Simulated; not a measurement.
RuN: frozen-core PAW against all-electron methods

```
Ru N
1.0
     0.00000    2.15263    2.15263
     2.15263    0.00000    2.15263
     2.15263    2.15263    0.00000
Ru N
1 1
Direct
  0.00000 0.00000 0.00000
  0.50000 0.50000 0.50000
```

Atom numbers follow the list: Ru1, N2.

The cell was built from the rocksalt type and relaxed in the same program, and has space group Fm-3m; it needn't be a known or the stable phase.

Spin polarisation is left out, and whether a magnetic state lies lower isn't shown here.

All numbers are computed: DFT, PBE, PAW with the program's default frozen-core files, scalar-relativistic; DFT, PBE, all-electron PAW with datasets made for the crystal, scalar-relativistic; DFT, PBE, all-electron LAPW, scalar-relativistic.

For PAW: a Γ-centred 14×14×14 k mesh, Fermi–Dirac smearing of 0.08 eV, cutoff 420 eV, no spin polarisation. The crystal-made all-electron datasets (AE datasets) take a cutoff of 520 eV at this cell. LAPW targets a basis error of 0.5 meV/atom. The runs share mesh, smearing and spin set-up. Plane-wave (PAW) pressures include the program's estimate of the Pulay term.

Stress and pressure are positive in compression.

Levels count from the Fermi level.

| quantity | PAW | AE datasets | LAPW |
| --- | --- | --- | --- |
| pressure (GPa) | 0.00 | -0.07 | -0.07 |
| highest filled level at X (eV) | -0.022 | -0.023 | -0.023 |
| lowest empty level at X (eV) | 1.542 | 1.545 | 1.545 |
| highest filled level at Γ (eV) | -2.061 | -2.065 | -2.065 |
| highest filled level at L (eV) | -0.783 | -0.781 | -0.781 |
| lowest empty level at L (eV) | 0.396 | 0.398 | 0.398 |

PAW's pressure differs from the LAPW value by +0.07 GPa.

Timing: 3 timed runs behind this (inputs of 2 atoms) needed 10 to 21 s of wall time each, on one thread (processor not recorded). The program was a development build.
